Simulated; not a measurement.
**Structures of ZnAs₃: which is lowest?**

Plane-wave DFT with scalar-relativistic PAW potentials, cutoff 420 eV, Γ-centred meshes chosen by cell and gap, Gaussian smearing with energies taken to zero width. Every cell was relaxed (cell and atoms) in a run of its own, within the symmetry of its start. Functional: PBE.

Relaxed structures (starts from databases or built by putting these elements on another compound's sites):
A. Pm-3n, 8 atoms in the computed cell, a = 5.331 Å; sites (symmetry × multiplicity) Zn m-3. × 2, As -4m.2 × 6; start: built
B. Fm-3m, 4 atoms in the computed cell, a = 6.683 Å; sites (symmetry × multiplicity) Zn m-3m × 4, As -43m × 8 + m-3m × 4; start: built
C. P6_3/mmc, 8 atoms in the computed cell, a = 4.095 Å, c = 12.011 Å; sites (symmetry × multiplicity) Zn -6m2 × 2, As -6m2 × 2 + 3m. × 4; start: built

Rank them by energy. Could pressure change the order?

```tsv
structure	group	E − E(lowest) (meV/atom)	V (Å³/atom)	gap on mesh (eV)
C	P6_3/mmc	0.0	21.80	0.00
B	Fm-3m	184	18.65	0.00
A	Pm-3n	288	18.94	0.00
```

C is lowest, 184 meV/atom under B. B is denser by 3.15 Å³/atom, so pressure favours it: ΔE/ΔV, with ΔE in eV and 1 eV/Å³ = 160.2 GPa, gives about 9 GPa for equal enthalpy if both cells were rigid, a rough figure since the two compress differently. Other structures may lie lower than all of these, and vibrations aren't counted.

Cost: 3 timed runs behind this (PBE cell relaxation; inputs of 4 to 8 atoms) took 43 s to 4.7 min of wall time each, on one thread of Arm Neoverse V2. Launch command: `dft run input.yaml --threads 1 --pin off --max-ram 2560MiB --backend cpu --events-out ev --progress --plain --runs-dir out`. The hosts were shared, so the times are rough. The program was a development build.
